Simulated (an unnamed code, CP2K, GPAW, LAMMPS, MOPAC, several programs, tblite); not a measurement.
## Many methods on one cell: Cd₂SeS (ordering on zincblende)

Cd₂SeS, ordered on the zincblende lattice (R3m) with 4 atoms a cell, relaxed with r2SCAN in the unnamed code, was computed with several methods. Space group R3m (No. 160), trigonal; a = 4.245 Å, c = 20.827 Å in the conventional setting, 27.09 Å³ an atom. S is surrounded by 4 Cd at 2.54–2.57 Å; Se is surrounded by 4 Cd at 2.63–2.66 Å; Cd is surrounded by 3 S at 2.57 Å and 1 Se at 2.66 Å; Cd is surrounded by 1 S at 2.54 Å and 3 Se at 2.63 Å. The cell comes from a prototype generator: it can be a known phase or a hypothetical one. Spin polarisation is off.

```cif
data_structure
_symmetry_space_group_name_H-M 'R3m:H'
_symmetry_Int_Tables_number 160
_cell_length_a 4.2452
_cell_length_b 4.2452
_cell_length_c 20.8271
_cell_angle_alpha 90.000
_cell_angle_beta 90.000
_cell_angle_gamma 120.000
_cell_volume 325.05
loop_
_atom_site_label
_atom_site_type_symbol
_atom_site_symmetry_multiplicity
_atom_site_Wyckoff_symbol
_atom_site_fract_x
_atom_site_fract_y
_atom_site_fract_z
_atom_site_occupancy
S1 S 3 a 0.00000 0.00000 0.00068 1
Se1 Se 3 a 0.33333 0.66667 0.16580 1
Cd1 Cd 3 a 0.33333 0.66667 0.03829 1
Cd2 Cd 3 a 0.66667 0.33333 0.21189 1
```

Gaps and times are for a single point on this cell; volume and bulk modulus come from each method's own relaxation or energy curve at fixed shape, which is too stiff where a cell has free coordinates or axes. Times are rough, from shared hosts (Arm Neoverse V1), and each method has its own mesh and cell size. A dagger marks a closed or tiny gap in a crystal that DFT finds insulating: a failure of the method or a wrong SCF state. A double dagger marks a value from a curve with shape and coordinates held. A star marks a curve whose lowest point is an end point. PM6 (MOPAC), PM7 (MOPAC), GFN1-xTB (tblite), GFN2-xTB (tblite) treat a cluster of cells at its zone centre, which samples few k points: where these miss a band edge, the gap comes out too large for that reason alone. Gaps from k meshes are read at a limited set of points (mesh, symmetry points, PBE's band edges), so each method's own least gap may be somewhat smaller. Force fields have no electrons; where one was fitted to this phase, its volume and modulus reflect the fit. xTB and the PM methods were fitted mostly to molecules, and can miss a solid's gap by electronvolts. Minimal bases can be far off for gaps. GLLB-SC's gap includes the derivative discontinuity. d marks a direct gap, i an indirect one (no mark: not told apart), a dash a value that wasn't computed or didn't pass its checks.

```json
{"method": "CdTeZnSeHgS0.sw (LAMMPS)", "kind": "force field", "gap (eV)": "–", "own volume (Å³/atom)": "26.23", "bulk modulus (GPa)": "57‡", "atoms computed": "4", "processor time": "–"}
{"method": "light PBE (260 eV and a coarse mesh)", "kind": "light plane-wave", "gap (eV)": "0.69 d", "own volume (Å³/atom)": "–", "bulk modulus (GPa)": "–", "atoms computed": "4", "processor time": "3.6 s"}
{"method": "GFN1-xTB (tblite)", "kind": "tight binding", "gap (eV)": "0.00†", "own volume (Å³/atom)": "28.56‡", "bulk modulus (GPa)": "40‡", "atoms computed": "108", "processor time": "–"}
{"method": "GFN2-xTB (tblite)", "kind": "tight binding", "gap (eV)": "1.25", "own volume (Å³/atom)": "29.58*‡", "bulk modulus (GPa)": "26*‡", "atoms computed": "108", "processor time": "–"}
{"method": "PM7 (MOPAC)", "kind": "semi-empirical", "gap (eV)": "5.10", "own volume (Å³/atom)": "28.69‡", "bulk modulus (GPa)": "107‡", "atoms computed": "108", "processor time": "–"}
{"method": "PM6 (MOPAC)", "kind": "semi-empirical", "gap (eV)": "2.24", "own volume (Å³/atom)": "–", "bulk modulus (GPa)": "–", "atoms computed": "108", "processor time": "–"}
{"method": "PBE/single zeta (GPAW)", "kind": "small basis", "gap (eV)": "0.69 d", "own volume (Å³/atom)": "–", "bulk modulus (GPa)": "–", "atoms computed": "4", "processor time": "–"}
{"method": "PBE/SZV (CP2K)", "kind": "small basis", "gap (eV)": "0.78 d", "own volume (Å³/atom)": "28.11‡", "bulk modulus (GPa)": "58‡", "atoms computed": "4", "processor time": "–"}
{"method": "PBE", "kind": "semilocal", "gap (eV)": "0.68 d", "own volume (Å³/atom)": "27.83", "bulk modulus (GPa)": "49‡", "atoms computed": "4", "processor time": "28 s"}
{"method": "PBE/DZVP (CP2K)", "kind": "small basis", "gap (eV)": "0.66 d", "own volume (Å³/atom)": "28.32‡", "bulk modulus (GPa)": "48‡", "atoms computed": "4", "processor time": "–"}
{"method": "r2SCAN", "kind": "semilocal", "gap (eV)": "1.14 d", "own volume (Å³/atom)": "27.09", "bulk modulus (GPa)": "56‡", "atoms computed": "4", "processor time": "75 s"}
{"method": "GLLB-SC (GPAW)", "kind": "model potential", "gap (eV)": "1.63", "own volume (Å³/atom)": "–", "bulk modulus (GPa)": "–", "atoms computed": "4", "processor time": "–"}
```

Against r2SCAN (1.14 eV) and with closed or daggered gaps left aside, the nearest gap at the points sampled is that of GFN2-xTB (tblite) (+0.11 eV) and the farthest that of PM7 (MOPAC) (+3.96 eV). r2SCAN is only a yardstick of convenience: semilocal gaps usually lie below measured ones, which GLLB-SC and hybrids aim to mend.

Volumes against r2SCAN's: CdTeZnSeHgS0.sw (LAMMPS) -3.2 %, PBE +2.7 %.

The runs are scalar-relativistic, without spin-orbit coupling.
